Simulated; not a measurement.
# CoSi2/AlP/NiSi2: conductance against the thickness of the layer

How fast does the current through CoSi2/AlP/NiSi2 fall with each added layer? The lower electrode is CoSi2 fluorite(111) turned by 180 degrees (type B), the upper one NiSi2 fluorite(111); the barrier is AlP zinc blende(111) (whole bilayers). In the first transport cell, after relaxation, the nearest pair of electrode and barrier is Si–P at 2.30 Å, along the normal, at the lower face and Si–Al at 2.50 Å, along the normal, at the upper one. All share a net of side 3.79 Å, which strains the lower electrode by +0.0 %, the upper one by -1.3 % and the barrier by -2.7 %, against typed lattice constants near PBE's. The first steps treat the bulk electrodes alone.

Method: PBE DFT, plane waves, PAW files, in the first sound run; inputs show where later runs differ.

Most raw output is cut from this account.

## Step 1: Set-up

The structure is cubic, space group Fm-3m (No. 225). Conventional cell: a = 5.360 Å, b = 5.360 Å, c = 5.360 Å, α = 90.00°, β = 90.00°, γ = 90.00°. Nearest to Si lie 4 Co at 2.32 Å. Co has 8 Si at 2.32 Å nearest. Farther neighbours are not listed.

Structure file:

```cif
data_structure
_symmetry_space_group_name_H-M 'P 1'
_symmetry_Int_Tables_number 1
_cell_length_a 3.7900
_cell_length_b 3.7900
_cell_length_c 9.2840
_cell_angle_alpha 90.000
_cell_angle_beta 90.000
_cell_angle_gamma 120.000
_cell_volume 115.49
loop_
_atom_site_label
_atom_site_type_symbol
_atom_site_fract_x
_atom_site_fract_y
_atom_site_fract_z
_atom_site_occupancy
Si1 Si 0.00000 0.00000 0.00000 1
Co2 Co 0.66667 0.33333 0.08333 1
Si3 Si 0.33333 0.66667 0.16667 1
Si4 Si 0.66667 0.33333 0.33333 1
Co5 Co 0.33333 0.66667 0.41667 1
Si6 Si 0.00000 0.00000 0.50000 1
Si7 Si 0.33333 0.66667 0.66667 1
Co8 Co 0.00000 0.00000 0.75000 1
Si9 Si 0.66667 0.33333 0.83333 1
```

## Step 2: The strained electrode

The electrode is held to the junction's net and relaxed along the normal; its spacing is used for the ideal lead layers.

input.yaml reads:

```yaml
crystal:
  lattice:
    - [3.79, 0.0, 0.0]
    - [-1.895, 3.2822362803, 0.0]
    - [0.0, 0.0, 9.283950671]
  atoms:
    - { symbol: Si, position: [0.0, 0.0, 0.0] }
    - { symbol: Co, position: [0.6666666667, 0.3333333333, 0.0833333333] }
    - { symbol: Si, position: [0.3333333333, 0.6666666667, 0.1666666667] }
    - { symbol: Si, position: [0.6666666667, 0.3333333333, 0.3333333333] }
    - { symbol: Co, position: [0.3333333333, 0.6666666667, 0.4166666667] }
    - { symbol: Si, position: [0.0, 0.0, 0.5] }
    - { symbol: Si, position: [0.3333333333, 0.6666666667, 0.6666666667] }
    - { symbol: Co, position: [0.0, 0.0, 0.75] }
    - { symbol: Si, position: [0.6666666667, 0.3333333333, 0.8333333333] }
kpoints:
  mp_grid: { grid: [12, 12, 3] }
scf:
  occupations: { method: fermi_dirac, width: 0.1 }
  max_iter: 150
hamiltonian:
  xc: pbe
relax:
  f_tol: 0.01
  max_steps: 40
  cell: { fix: [a, b, angles] }
```

The run is started by

```sh
> dft run input.yaml --threads 8 --pin off --max-ram 24576MiB --backend cpu --events-out ev --progress --plain --runs-dir out
```

The job ended after 8.4 s (8 threads of Arm Neoverse V2, shared host; peak memory 0.71 GiB).

This run has no spin polarisation, although Co can carry a moment.

Little changed from the start: no atom moved by 0.005 Å and no cell edge by 0.1 %.

Numbers from this step:

| Property | Result |
| --- | --- |
| free energy | -19197.5981 eV |
| Fermi energy | 12.86 eV |
| pressure | 0.2106 GPa |

## Step 3: The strained electrode

System of this step: Si2Ni (NiSi2). Symmetry: R-3m, No. 166, trigonal system. The conventional cell has a = 3.790 Å, b = 3.790 Å, c = 9.490 Å, α = 90.00°, β = 90.00°, γ = 120.00°. Nearest to Si lie 4 Ni at 2.33 to 2.37 Å. Ni has 8 Si at 2.33 to 2.37 Å nearest. Farther neighbours are not listed.

input.yaml, the sections that differ from step 2:

```yaml
crystal:
  lattice:
    - [3.79, 0.0, 0.0]
    - [-1.895, 3.2822362803, 0.0]
    - [0.0, 0.0, 9.4900647171]
  atoms:
    - { symbol: Si, position: [0.0, 0.0, 0.0] }
    - { symbol: Ni, position: [0.3333333333, 0.6666666667, 0.0833333333] }
    - { symbol: Si, position: [0.6666666667, 0.3333333333, 0.1666666667] }
    - { symbol: Si, position: [0.3333333333, 0.6666666667, 0.3333333333] }
    - { symbol: Ni, position: [0.6666666667, 0.3333333333, 0.4166666667] }
    - { symbol: Si, position: [0.0, 0.0, 0.5] }
    - { symbol: Si, position: [0.6666666667, 0.3333333333, 0.6666666667] }
    - { symbol: Ni, position: [0.0, 0.0, 0.75] }
    - { symbol: Si, position: [0.3333333333, 0.6666666667, 0.8333333333] }
# kpoints, scf, hamiltonian, relax: as in step 2
```

Run time: 8.5 s. Hardware: 8 threads; peak memory 0.72 GiB; 63 s of CPU time.

This run has no spin polarisation, although Ni can carry a moment.

Relaxation path:

| step | energy less that of the first step (eV) | largest force component (eV/Å) | pressure (GPa) | volume (Å³) |
| --- | --- | --- | --- | --- |
| 1 | 0.0000 | 0.2062 | 3.97 | 118.05 |
| 2 | -0.0130 | 0.1312 | 3.23 | 118.60 |
| 3 | -0.0199 | 0.0050 | 2.56 | 119.12 |
| 4* | -0.0202 | 0.0050 | 2.56 | 119.12 |

Relaxation steps marked * repeat the geometry before them on a plane-wave basis chosen anew for their cell, so energy and pressure can jump there.

The run keeps the 36 symmetry operations that it works with, so distortions that break them were not tested.

| conventional cell, symmetrised | before | after | change |
| --- | --- | --- | --- |
| a (Å) | 3.790 | 3.790 | -0.0 % |
| b (Å) | 3.790 | 3.790 | -0.0 % |
| c (Å) | 9.490 | 9.576 | +0.9 % |
| volume (Å³/atom) | 13.12 | 13.24 | +0.9 % |

The atoms that moved most (Å, as changes of fractional coordinates times the final cell):

| atom | dx | dy | dz | length |
| --- | --- | --- | --- | --- |
| Si9 | 0.000 | 0.000 | 0.026 | 0.026 |
| Si7 | 0.000 | 0.000 | -0.026 | 0.026 |
| Si3 | 0.000 | 0.000 | 0.026 | 0.026 |
| Si1 | 0.000 | 0.000 | -0.026 | 0.026 |
| Si6 | 0.000 | 0.000 | 0.026 | 0.026 |
| Si4 | 0.000 | 0.000 | -0.026 | 0.026 |

Final coordinates:

```cif
data_structure
_symmetry_space_group_name_H-M 'P 1'
_symmetry_Int_Tables_number 1
_cell_length_a 3.7900
_cell_length_b 3.7900
_cell_length_c 9.5756
_cell_angle_alpha 90.000
_cell_angle_beta 90.000
_cell_angle_gamma 120.000
_cell_volume 119.12
loop_
_atom_site_label
_atom_site_type_symbol
_atom_site_fract_x
_atom_site_fract_y
_atom_site_fract_z
_atom_site_occupancy
Si1 Si 0.00000 0.00000 0.99727 1
Ni2 Ni 0.33333 0.66667 0.08333 1
Si3 Si 0.66667 0.33333 0.16940 1
Si4 Si 0.33333 0.66667 0.33060 1
Ni5 Ni 0.66667 0.33333 0.41667 1
Si6 Si 0.00000 0.00000 0.50273 1
Si7 Si 0.66667 0.33333 0.66393 1
Ni8 Ni 0.00000 0.00000 0.75000 1
Si9 Si 0.33333 0.66667 0.83607 1
```

This step gave:

| Property | Result |
| --- | --- |
| free energy | -21337.2152 eV |
| Fermi energy | 13.17 eV |
| pressure | 2.561 GPa |

The relaxation ends with a largest force component of 0.0050 eV/Å.

## Step 4: Relaxing the interfaces

System of this step: CoSi2/AlP/NiSi2. The cell holds 14 atoms: 6 Si, 1 Co, 3 P, 3 Al and 1 Ni. Cell: a = 3.790 Å, b = 3.790 Å, c = 34.152 Å, α = 90.0°, β = 90.0°, γ = 120.0°. Vacuum lies along c.

Tunnelling depends exponentially on distance, so the interfaces are relaxed first. A short slab in vacuum serves: only the barrier and the layers next to it are taken over, and later cells can add or drop layers in the barrier's middle. The dipole correction removes the field that unlike faces would set up across the vacuum.

input.yaml reads:

```yaml
crystal:
  lattice:
    - [3.79, 0.0, 0.0]
    - [-1.895, 3.2822362803, 0.0]
    - [0.0, 0.0, 34.1522228495]
  atoms:
    - { symbol: Si, position: [0.66666667, 0.33333333, 0.2342453677] }
    - { symbol: Si, position: [0.0, 0.0, 0.2795520852] }
    - { symbol: Co, position: [0.66666667, 0.33333333, 0.3022054439] }
    - { symbol: Si, position: [0.33333333, 0.66666667, 0.3248588027] }
    - { symbol: P, position: [0.33333333, 0.66666667, 0.3901546989] }
    - { symbol: Al, position: [0.66666667, 0.33333333, 0.4138857644] }
    - { symbol: P, position: [0.66666667, 0.33333333, 0.4850789607] }
    - { symbol: Al, position: [0.0, 0.0, 0.5088100262] }
    - { symbol: P, position: [0.0, 0.0, 0.5800032225] }
    - { symbol: Al, position: [0.33333333, 0.66666667, 0.6037342879] }
    - { symbol: Si, position: [0.33333333, 0.66666667, 0.6731294781] }
    - { symbol: Ni, position: [0.66666667, 0.33333333, 0.6962857667] }
    - { symbol: Si, position: [0.0, 0.0, 0.7194420552] }
    - { symbol: Si, position: [0.66666667, 0.33333333, 0.7657546323] }
kpoints:
  mp_grid: { grid: [8, 8, 1] }
scf:
  occupations: { method: fermi_dirac, width: 0.1 }
  max_iter: 150
hamiltonian:
  xc: pbe
efield:
  axis: 3
  dipole_correction: true
relax:
  f_tol: 0.04
  max_steps: 60
output:
  forces: true
```

It took 15 s on 8 threads; peak memory 1.3 GiB.

This run has no spin polarisation, although Co and Ni can carry a moment.

Relaxation path:

| step | energy less that of the first step (eV) | largest force component (eV/Å) |
| --- | --- | --- |
| 1 | 0.0000 | 1.1661 |
| 2 | -0.1626 | 0.8222 |
| 3 | -0.1887 | 0.5321 |
| 4 | -0.2193 | 0.0688 |
| 5 | -0.2213 | 0.0266 |

Forces are held to the 6 operations that the run works with; a distortion that breaks them can't arise in this run.

The atoms that moved most (Å):

| atom | dx | dy | dz | length |
| --- | --- | --- | --- | --- |
| Co3 | 0.000 | 0.000 | -0.231 | 0.231 |
| Si13 | 0.000 | 0.000 | 0.201 | 0.201 |
| Ni12 | 0.000 | 0.000 | 0.148 | 0.148 |
| Si1 | 0.000 | 0.000 | -0.130 | 0.130 |
| Si11 | 0.000 | 0.000 | 0.114 | 0.114 |
| Si14 | 0.000 | 0.000 | 0.098 | 0.098 |
| Si4 | 0.000 | 0.000 | -0.075 | 0.075 |
| Si2 | 0.000 | 0.000 | -0.057 | 0.057 |

Numbers from this step:

| Item | Value |
| --- | --- |
| free energy | -18662.1194 eV |
| Fermi energy | 2.275 eV |
| work function, upper face | 5.193 eV |
| work function, lower face | 5.480 eV |
| dipole moment | 0.01975 e·Å |
| dipole field | 0.008411 V/Å |

The largest force component on a free atom ends at 0.027 eV/Å. The work functions of the outer faces are 5.48 and 5.19 eV.

## Step 5: T(E) of the junction

This step: PBE DFT, plane waves, PAW files; ballistic transmission by layer matching between semi-infinite leads.

System of this step: CoSi2/AlP/NiSi2. The cell holds 57 atoms: 9 Co, 34 Si, 3 P, 3 Al and 8 Ni. Its edges and angles: a = 3.790 Å, b = 3.790 Å, c = 77.282 Å, α = 90.0°, β = 90.0°, γ = 120.0°. Regions: left electrode, 26 atoms (9 Co and 17 Si); barrier, 6 atoms (3 P and 3 Al); right electrode, 25 atoms (17 Si and 8 Ni). Vacuum lies along c.

The relaxed core is set between ideal electrode layers (this cell holds 6 atomic planes between the electrodes; where that differs from the relaxed slab, whole periods were copied in or cut out without a new relaxation), which the solver continues as semi-infinite leads. A wide energy window on a coarse mesh (12×12) shows where the Fermi level lies against the barrier's bands; the projected density of states shows how far the metals' states reach in.

input.yaml reads:

```yaml
crystal:
  lattice:
    - [3.79, 0.0, 0.0]
    - [-1.895, 3.2822362803, 0.0]
    - [0.0, 0.0, 77.2818250236]
  atoms:
    - { symbol: Co, position: [0.33333333, 0.66666667, 0.0905775711] }
    - { symbol: Si, position: [0.0, 0.0, 0.1005543362] }
    - { symbol: Si, position: [0.33333333, 0.66666667, 0.1206055324] }
    - { symbol: Co, position: [0.0, 0.0, 0.1305822975] }
    - { symbol: Si, position: [0.66666667, 0.33333333, 0.1405590626] }
    - { symbol: Si, position: [0.0, 0.0, 0.1606102588] }
    - { symbol: Co, position: [0.66666667, 0.33333333, 0.1705870239] }
    - { symbol: Si, position: [0.33333333, 0.66666667, 0.1805637889] }
[... 45 atom lines left out ...]
    - { symbol: Si, position: [0.66666667, 0.33333333, 0.8681208627] }
    - { symbol: Ni, position: [0.0, 0.0, 0.8787847711] }
    - { symbol: Si, position: [0.33333333, 0.66666667, 0.8894486795] }
    - { symbol: Si, position: [0.0, 0.0, 0.9094224289] }
kpoints:
  mp_grid: { grid: [8, 8, 1] }
scf:
  occupations: { method: fermi_dirac, width: 0.1 }
  max_iter: 150
hamiltonian:
  xc: pbe
output:
  transmission:
    kmesh: [12, 12]
    e_range: [-2, 3]
    de: 0.1
    leads: [[11, 14], [43, 46]]
  dos: { projected: true, e_range: [-6, 5], de: 0.05 }
  write_potential: true
  write_density: true
  volumetric_format: npy
  elf: true
```

It took 3.9 min on 8 threads; peak memory 9.9 GiB.

Numbers from this step:

```yaml
free_energy: -118370.0215 eV
fermi_energy: 8.865 eV
level_to_which_the_leads_are_filled: 0 eV from the Fermi level
transmission_at_the_fermi_level_a_spin_zone_mean: 0.02426
channels_of_the_lower_lead: 1.271
channels_of_the_upper_lead: 1.076
potential_step_in_the_lower_lead: 6.3 meV
potential_step_in_the_upper_lead: 8.2 meV
```

One spin. The transmission, zone mean by energy, zero at the Fermi level:

| energy (eV) | transmission, zone mean |
| --- | --- |
| -2.00 | 0.256 |
| -1.90 | 0.294 |
| -1.80 | 0.277 |
| -1.70 | 0.247 |
| -1.50 | 0.126 |
| -1.30 | 0.0676 |
| -1.10 | 0.0114 |
| -1.00 | 0.0110 |
| -0.80 | 0.0270 |
| -0.60 | 0.0268 |
| -0.40 | 0.0190 |
| -0.30 | 0.0137 |
| -0.10 | 0.0196 |
| 0.00 | 0.0243 |
| 0.10 | 0.0157 |
| 0.20 | 0.0184 |
| 0.40 | 0.0148 |
| 0.60 | 0.0117 |
| 0.80 | 0.00507 |
| 0.90 | 0.00569 |
| 1.10 | 0.0197 |
| 1.30 | 0.00421 |
| 1.40 | 0.00191 |
| 1.60 | 0.0118 |
| 1.80 | 0.00906 |
| 2.00 | 0.148 |
| 2.10 | 0.226 |
| 2.30 | 0.490 |
| 2.50 | 0.600 |
| 2.60 | 0.646 |
| 2.70 | 0.509 |
| 2.80 | 0.570 |
| 3.00 | 0.382 |

One spin. Open channels, zone mean against energy, zero at the Fermi level:

| energy (eV) | lower lead | upper lead |
| --- | --- | --- |
| -2.00 | 1.49 | 1.80 |
| -1.90 | 1.89 | 1.80 |
| -1.70 | 2.04 | 1.63 |
| -1.60 | 2.19 | 1.61 |
| -1.50 | 1.28 | 1.49 |
| -1.30 | 1.51 | 1.36 |
| -1.20 | 1.59 | 1.27 |
| -1.10 | 1.76 | 1.15 |
| -0.90 | 1.55 | 1.02 |
| -0.80 | 1.59 | 0.938 |
| -0.60 | 1.88 | 0.812 |
| -0.50 | 1.84 | 0.646 |
| -0.40 | 1.73 | 0.604 |
| -0.20 | 1.56 | 0.868 |
| -0.10 | 1.35 | 0.993 |
| 0.00 | 1.27 | 1.08 |
| 0.20 | 1.15 | 1.37 |
| 0.30 | 1.02 | 1.37 |
| 0.40 | 1.02 | 1.58 |
| 0.60 | 0.896 | 1.70 |
| 0.70 | 0.896 | 1.78 |
| 0.80 | 0.694 | 1.76 |
| 1.00 | 0.556 | 2.01 |
| 1.10 | 0.556 | 1.92 |
| 1.20 | 0.597 | 1.72 |
| 1.40 | 0.431 | 1.34 |
| 1.50 | 0.514 | 1.28 |
| 1.60 | 0.618 | 1.19 |
| 1.80 | 0.882 | 0.896 |
| 1.90 | 1.05 | 0.986 |
| 2.10 | 1.47 | 2.34 |
| 2.20 | 1.63 | 2.75 |
| 2.30 | 1.84 | 2.83 |
| 2.50 | 1.80 | 2.75 |
| 2.60 | 1.67 | 3.10 |
| 2.70 | 1.35 | 3.08 |
| 2.90 | 1.02 | 2.88 |
| 3.00 | 0.833 | 2.71 |

Transmission over k1 and k2. At 0.0000 eV from the Fermi level.

Ten even steps from '0' (0.000) to '9' (0.208):
```
030000300000
001000100000
000011000000
000129210000
000196691000
031026062013
000019669100
000001292100
000000011000
000000100010
000000300003
000000000000
```
Columns: k1 (b1) from -0.5 to 0.417; rows upwards: k2 (b2) from -0.5 to 0.417.

Open channels of the lower lead over k1 and k2. At 0.0000 eV from the Fermi level.

Ten even steps from '_' (0.00) to '@' (3.00):
```
__------------__________
----****--****----______
----************----____
------**@@@@@@**------__
__--****@@@@@@@@****--__
__--****@@@@@@@@@@****--
____--****@@@@@@@@****--
--__------**@@@@@@**----
--____----************--
--______----****--****--
____________------------
____------______------__
```
Columns: k1 (b1) from -0.5 to 0.417; rows upwards: k2 (b2) from -0.5 to 0.417.

Open channels of the upper lead over k1 and k2. At 0.0000 eV from the Fermi level.

Values, 12 rows by 12 columns:
```
1.00 1.00 1.00 0.00 0.00 1.00 1.00 1.00 1.00 0.00 0.00 1.00
1.00 1.00 1.00 1.00 1.00 1.00 1.00 1.00 1.00 0.00 0.00 0.00
0.00 0.00 1.00 3.00 2.00 2.00 3.00 1.00 0.00 0.00 0.00 0.00
1.00 0.00 1.00 2.00 3.00 1.00 3.00 2.00 1.00 0.00 1.00 1.00
1.00 1.00 1.00 2.00 1.00 2.00 2.00 1.00 2.00 1.00 1.00 1.00
1.00 1.00 1.00 3.00 3.00 2.00 2.00 2.00 3.00 3.00 1.00 1.00
1.00 1.00 1.00 1.00 2.00 1.00 2.00 2.00 1.00 2.00 1.00 1.00
1.00 1.00 1.00 0.00 1.00 2.00 3.00 1.00 3.00 2.00 1.00 0.00
0.00 0.00 0.00 0.00 0.00 1.00 3.00 2.00 2.00 3.00 1.00 0.00
1.00 0.00 0.00 0.00 1.00 1.00 1.00 1.00 1.00 1.00 1.00 1.00
1.00 1.00 0.00 0.00 1.00 1.00 1.00 1.00 0.00 0.00 1.00 1.00
1.00 1.00 1.00 0.00 1.00 1.00 1.00 1.00 1.00 0.00 1.00 1.00
```
Columns: k1 (b1) from -0.5 to 0.417; rows upwards: k2 (b2) from -0.5 to 0.417.

Projected DOS an atom over height of the atomic layer and energy from the Fermi level. Layers: Co Si Si Co Si Si Co Si Si Co Si Si Co Si Si Co Si Si Co Si Si Co Si Si Co Si P Al P Al P Al Si Ni Si Si Ni Si Si Ni Si Si Ni Si Si Ni Si Si Ni Si Si Ni Si Si Ni Si Si; projections on atoms miss part of the total, and the computed bands can run out at the top of the range; a column is the mean of 4 neighbouring layers, the last of those left over.

Ten even steps from '0' (0.04 states/eV) to '9' (2.73 states/eV), each cell a mean:
```
000000000000000
111111111011011
012221111111112
110000121111012
111111111111112
211211111111112
100100000000012
100000001111112
000000000111101
100000000000101
311111200000001
622321201000001
722522401000114
644844422111122
322322233222222
211211225422321
211212223955951
233333211533520
111221102322320
011111002433420
000000011222210
000000120111110
```
Columns: height of the atomic layer (Å) from 8.55 to 70.3 (not evenly spaced); rows upwards: energy from the Fermi level (eV) from -6 to 5.

Valence density in the ca plane at fractional y = 0.000, with atoms of Si and Co and Al and P and Ni within 0.2 Å of it. It is the smooth field of the valence electrons, not physical close to the nuclei.

Ten steps, logarithmic in the rise over the least value, from '0' (0 e/Å³) to '9' (39 e/Å³), each cell a mean:
```
10011148862111001000000000000000000000011211
11111124431111111100000000000000000000001122
11111111111111111100000000000000001110000011
11000011111000011111000001110000001100000000
11000011110000011111000011111000011100000000
11000011111000011111000011110000011100000000
11100111111000111110000001100000001110000011
11111112221111111100000000000000000100000112
11111136642111111000000000000000000000011211
00011259972110001000000000000000000000011210
```
Columns run along c (16.0 Å, from fractional 0.33 to 0.54 of the cell), rows up along a (3.8 Å). Atoms in or near the plane, at fractional coordinates: Si at (0.34, 0.00), Co at (0.37, 0.00), Si at (0.40, 0.00), Al at (0.50, 0.00), P at (0.54, 0.00).

Electrostatic potential energy in the ca plane at fractional y = 0.000, with atoms of Si and Co and Al and P and Ni within 0.2 Å of it. With pseudopotentials it is smooth inside the atoms' cores, unlike the true potential.

Ten even steps from '0' (-54 eV) to '9' (12 eV), each cell a mean:
```
99877877883003799999999720148840016872014899
99987678997447999999999864578975468986457899
99998889999889999999999988899998889998888999
99999999999999999999999999999999999999999999
99999999999999899999988999999889988899999888
99999999999999899999988999999889998999999888
99999999999999999999999999999999999999999999
99987778998778999999999876789987689987678999
99876767885115899999999742268862137874126899
99867877872002799999999610048830016861003799
```
Columns run along c (16.0 Å, from fractional 0.48 to 0.69 of the cell; values clipped at the 3rd and 97th percentile), rows up along a (3.8 Å). Atoms in or near the plane, at fractional coordinates: Al at (0.50, 0.00), P at (0.54, 0.00), Si at (0.60, 0.00), Ni at (0.63, 0.00), Si at (0.66, 0.00).

ELF in the ca plane at fractional y = 0.000, with atoms of Si and Co and Al and P and Ni within 0.2 Å of it. It is the smooth field of the valence electrons, not physical close to the nuclei.

Values, 6 rows by 16 columns, each cell a mean:
```
0.10 0.04 0.25 0.20 0.51 0.71 0.49 0.44 0.04 0.17 0.48 0.44 0.40 0.37 0.37 0.48
0.52 0.17 0.52 0.73 0.35 0.63 0.83 0.42 0.22 0.43 0.57 0.55 0.45 0.32 0.43 0.54
0.82 0.32 0.61 0.71 0.18 0.18 0.44 0.30 0.49 0.65 0.34 0.32 0.43 0.58 0.46 0.32
0.77 0.28 0.60 0.73 0.22 0.30 0.59 0.34 0.42 0.60 0.39 0.38 0.45 0.54 0.47 0.37
0.36 0.11 0.45 0.61 0.42 0.72 0.83 0.44 0.13 0.33 0.61 0.57 0.42 0.26 0.40 0.57
0.06 0.03 0.18 0.12 0.53 0.66 0.31 0.43 0.03 0.13 0.39 0.42 0.41 0.48 0.38 0.47
```
Columns run along c (16.0 Å, from fractional 0.46 to 0.67 of the cell), rows up along a (3.8 Å). Atoms in or near the plane, at fractional coordinates: Al at (0.50, 0.00), P at (0.54, 0.00), Si at (0.60, 0.00), Ni at (0.63, 0.00), Si at (0.66, 0.00).

At the Fermi level the transmission is 0.024, as a zone mean for one spin on this coarse mesh. At the Fermi level the layers of this cell's barrier hold from 0.039 to 0.17 states an eV and atom. In the worse lead the potential repeats within 8.2 meV, which the program lets pass.

(Part 1 of 3 ends here.)

[Logs are printed without paths, hosts, clocks, repeated set-up lines and the standing remarks that a program may print on its own settings, such as how far it seeks lower states.]

[Hosts, paths, dates, database ids (printed as entryN), source tags and the programs' standing remarks are cut or masked in the printed files.]
